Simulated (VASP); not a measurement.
# Cr: magnetic anisotropy, by functional

Cr, P6_3/mmc (no. 194), 2 atoms in the cell.

| Functional | Largest energy difference between the axes (meV per magnetic atom) | Spin moment (muB per cell) | Time (s) |
|---|---|---|---|
| PBE | 0.08 | 1.95 | 3288 |
| LDA | 0.19 | 1.33 | 3675 |

Limits: Only parallel moments were run, and another order may be the real one; the mesh and smearing weren't varied, so small differences aren't settled; the dipole interaction of the moments (shape anisotropy) isn't included.

## Input of the first row

INCAR.step1:
```
SYSTEM = Cr
  ALGO = Normal
  EDIFF = 1E-8
  ENCUT = 450
  GGA = PE
  GGA_COMPAT = .False.
  ISMEAR = -5
  ISPIN = 2
  ISYM = 2
  LASPH = .True.
  LCHARG = .True.
  LMAXMIX = 4
  LORBIT = 11
  LREAL = .False.
  LWAVE = .False.
  MAGMOM = 3.5 3.5
  NBANDS = 20
  NELM = 200
  PREC = Accurate
  SIGMA = 0.1
```

INCAR.step2, as INCAR.step1 but for:
```
- ISPIN = 2
- LCHARG = .True.
- MAGMOM = 3.5 3.5
- NBANDS = 20
+ ICHARG = 11
+ LCHARG = .False.
+ LORBMOM = .True.
+ LSORBIT = .True.
+ MAGMOM = 0 0 3.5 0 0 3.5
+ NBANDS = 40
+ SAXIS = 0 0 1
```

INCAR.step3, as INCAR.step2 but for:
```
- SAXIS = 0 0 1
+ SAXIS = 0.5 0 0.866
```

INCAR.step4 to INCAR.step5 change the same tag again: SAXIS = 0.866 0 0.5, 1 0 0.

KPOINTS:
```
k-points
0
Gamma
  21 21 11
```

POSCAR:
```
Cr
1.0
    2.7140000000      0.0000000000      0.0000000000
   -1.3570000000      2.3503929459      0.0000000000
    0.0000000000      0.0000000000      4.4100000000
Cr
2
Direct
    0.6666666667      0.3333333333      0.7500000000
    0.3333333333      0.6666666667      0.2500000000
```

Commands (each step's output is kept before the next begins):
```
cat potpaw_PBE.64/Cr_pv/POTCAR > POTCAR
cp INCAR.step1 INCAR
mpirun -np 4 vasp_std > vasp.out
cp INCAR.step2 INCAR
mpirun -np 4 vasp_ncl > vasp.out
cp INCAR.step3 INCAR
mpirun -np 4 vasp_ncl > vasp.out
cp INCAR.step4 INCAR
mpirun -np 4 vasp_ncl > vasp.out
cp INCAR.step5 INCAR
mpirun -np 4 vasp_ncl > vasp.out
```

Changes of the last row against the first:
```
(all steps)
- GGA = PE
+ GGA = CA
+ VOSKOWN = 1
- cat potpaw_PBE.64/Cr_pv/POTCAR > POTCAR
+ cat potpaw_LDA.64/Cr_pv/POTCAR > POTCAR
```

VASP 6.6.1 took 3288 s on 4 cores (Intel Xeon Platinum 8259CL @ 2.50GHz (Skylake/Cascade Lake)), a shared host.
